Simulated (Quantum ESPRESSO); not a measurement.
GePd:

```
CELL_PARAMETERS angstrom
3.17167 0.00000 0.00000
0.00000 3.17167 0.00000
0.00000 0.00000 3.17167
ATOMIC_POSITIONS crystal
Ge 0.00000 0.00000 0.00000
Pd 0.50000 0.50000 0.50000
```

The cell was built by a generator and needn't be a form met in nature.

```yaml
Program: Quantum ESPRESSO 7.5
Task: phonons
Functional: PBE
Potentials_or_basis: unnamed-code NC SR PBE
Cutoff: 1116 eV
Density_cutoff: 4463 eV
k_mesh: 7 × 7 × 7
Occupations: cold, width 0.2 eV
Spin: no spin polarisation
Target_pressure: 10 GPa
Mixing_beta: 0.5
Most_SCF_iterations: 120
SCF_threshold: 4e-10 Ry
```

The cell and the atoms were relaxed first at 10 GPa, to 14.97 Å³/atom (a = 3.105 Å, b = 3.105 Å, c = 3.105 Å, α = 90.00°, β = 90.00°, γ = 90.00°), and the response was taken there.

What is the highest optical frequency at the zone centre?

131 cm⁻¹, a mode of symmetry T1u (IR).

Optical modes at Γ, degenerate ones joined:
| cm⁻¹ | components | symmetry | active in |
| --- | --- | --- | --- |
| 131 | 3 | T1u | IR |

Caveat: the mesh is thin for the phonons of a metal; the cell is more than 3 GPa from zero pressure, which shifts response properties.

The PBE phonon run behind this needed 7.5 min of wall time on one thread of Arm Neoverse V1. The host was shared, so the time is rough.
